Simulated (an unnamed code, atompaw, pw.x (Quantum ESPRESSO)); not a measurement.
**Equation-of-state test of one PAW (atompaw) potential (hafnium)**

Hf (Z = 72), PAW, made with atompaw 4.2.0.5 (PBE, scalar-relativistic). Core [Kr] 4d10 4f14, reference 5s2 5p6 5d2 6s2 6p0. Waves: 5s (bound): rc 1.35 bohr; 6s (bound): rc 1.70 bohr; 5p (bound): rc 2.10 bohr; 6p (bound, empty): rc 2.70 bohr; 5d (bound): rc 2.70 bohr; 5d channel at 3.05 Ry: rc 2.70 bohr. Local part: ultrasoft scheme with l = 3 at -0.5 Ry, radius 2.20 bohr. Core correction: smooth core density matched at 2.50 bohr. Augmentation charge: besselshape compensation charge, radius 2.40 bohr; PAW radius 2.70 bohr; waves and projectors: custom rrkj gramschmidtortho.

Atomic tests: cutoffs needed: 30 Ry and 40 Ry (the cutoffs (Ry, on a coarse ladder) from which the occupation-weighted sum of valence levels, in a spherical-Bessel basis at the reference potential, stays within 10 and 1 mRy of its value at 400 Ry); ghost test: no extra level below or beside the all-electron valence levels (s, p, d, f tested) (spherical-Bessel basis up to 400 Ry, 20 bohr box); lowest eigenvalue of the overlap operator: 0.24 (s channel).

Crystal test: bcc Hf in pw.x 7.5, no spin, 13³ k-points, Fermi–Dirac smearing 0.01 Ry, cutoffs 50/500 Ry. The reference is all-electron LAPW (unnamed code) with the same functional, mesh and smearing; V0 and B0 come from Birch–Murnaghan fits to the pressures at five volumes. Errors are pseudo minus all-electron; Δ is the rms difference of the E(V) curves that follow from these fits, minima aligned, over ±6 % about the mean V0. Mesh and smearing are coarse, so the numbers serve the comparison and aren't converged zero-temperature values; the lattice is a test structure that the element need not adopt.

All-electron: a0 = 3.553 Å (V0 = 22.42 Å³/atom), B0 = 98.4 GPa.

Q: How far does the potential miss the all-electron equation of state?

A: mean pressure error (GPa): +1.04; a0 (Å): 3.565; a0 error (%): +0.33; B0 error (%): +2.0; Δ (meV/atom): 4.9.

```tsv
V (Å³/atom)	P all-electron (GPa)	P pseudo (GPa)
21.255	5.72	7.05
21.815	2.83	3.99
22.374	0.21	1.24
22.933	-2.14	-1.24
23.493	-4.26	-3.47
```

Q: At the middle volume, how do free energy and pressure move when the wave cutoff is lowered (ecutrho held at 500 Ry)?

A:

```csv
cutoff (Ry),shift of F (meV/atom),shift of P (GPa)
22,+198.9,-3.71
30,+35.4,-1.17
40,+4.5,-0.09
```

Input at the middle volume:

```
&control
  calculation='scf', prefix='x', pseudo_dir='./', outdir='./tmp', tstress=.true., disk_io='none'
/
&system
  ibrav=0, nat=1, ntyp=1, ecutwfc=50, ecutrho=500, nbnd=14,
  occupations='smearing', smearing='fd', degauss=0.01
/
&electrons
  conv_thr=1e-09, mixing_beta=0.4, electron_maxstep=70
/
ATOMIC_SPECIES
Hf 1.0 Hf.UPF
CELL_PARAMETERS angstrom
  -1.77512067 1.77512067 1.77512067
  1.77512067 -1.77512067 1.77512067
  1.77512067 1.77512067 -1.77512067
ATOMIC_POSITIONS crystal
Hf 0.0000 0.0000 0.0000
K_POINTS automatic
13 13 13 0 0 0
```

```bash
pw.x < Hf.scf.in > Hf.scf.out
```

Lines of the output:

```
Message from routine setup:
     using ibrav=0 with symmetry is DISCOURAGED, use correct ibrav instead
     lattice parameter (alat)  =       5.8102  a.u.
     unit-cell volume          =     150.9872 (a.u.)^3
     number of electrons       =        12.00
     number of Kohn-Sham states=           14
     kinetic-energy cutoff     =      50.0000  Ry
     charge density cutoff     =     500.0000  Ry
     scf convergence threshold =      1.0E-09
     Exchange-correlation= SLA PW PBX PBC
     number of k points=    84  Fermi-Dirac smearing, width (Ry)=  0.0100
     iteration #  1     ecut=    50.00 Ry     beta= 0.40
     total energy              =    -696.20017686 Ry
     estimated scf accuracy    <       0.06504034 Ry
     iteration #  2     ecut=    50.00 Ry     beta= 0.40
     total energy              =    -696.20342874 Ry
     estimated scf accuracy    <       0.00569690 Ry
     iteration #  3     ecut=    50.00 Ry     beta= 0.40
     total energy              =    -696.20614122 Ry
     estimated scf accuracy    <       0.00046710 Ry
     iteration #  4     ecut=    50.00 Ry     beta= 0.40
     total energy              =    -696.20628026 Ry
     estimated scf accuracy    <       0.00004927 Ry
     iteration #  5     ecut=    50.00 Ry     beta= 0.40
     total energy              =    -696.20631675 Ry
     estimated scf accuracy    <       0.00001185 Ry
     iteration #  6     ecut=    50.00 Ry     beta= 0.40
     total energy              =    -696.20632022 Ry
     estimated scf accuracy    <       0.00000007 Ry
     iteration #  7     ecut=    50.00 Ry     beta= 0.40
     total energy              =    -696.20632029 Ry
     estimated scf accuracy    <          8.7E-09 Ry
     iteration #  8     ecut=    50.00 Ry     beta= 0.40
     the Fermi energy is    13.8092 ev
!    total energy              =    -696.20632030 Ry
     estimated scf accuracy    <          2.0E-10 Ry
     smearing contrib. (-TS)   =      -0.00870322 Ry
     The total energy is F=E-TS. E is the sum of the following terms:
     one-electron contribution =     -16.02384295 Ry
     hartree contribution      =      17.13829473 Ry
     xc contribution           =     -12.78498554 Ry
     ewald contribution        =     -78.11162341 Ry
     one-center paw contrib.   =    -606.41545991 Ry
     convergence has been achieved in   8 iterations
          total   stress  (Ry/bohr**3)                   (kbar)     P=       12.36
     Message from routine punch:
     Nothing written, as per user request (disk_io='none')
```

The run at the middle volume (84 k-points, 8 iterations) took about 30 s on one core of a shared host (Intel(R) Xeon(R) Platinum 8259CL CPU @ 2.50GHz, 96 threads, 755 GiB, load 83).
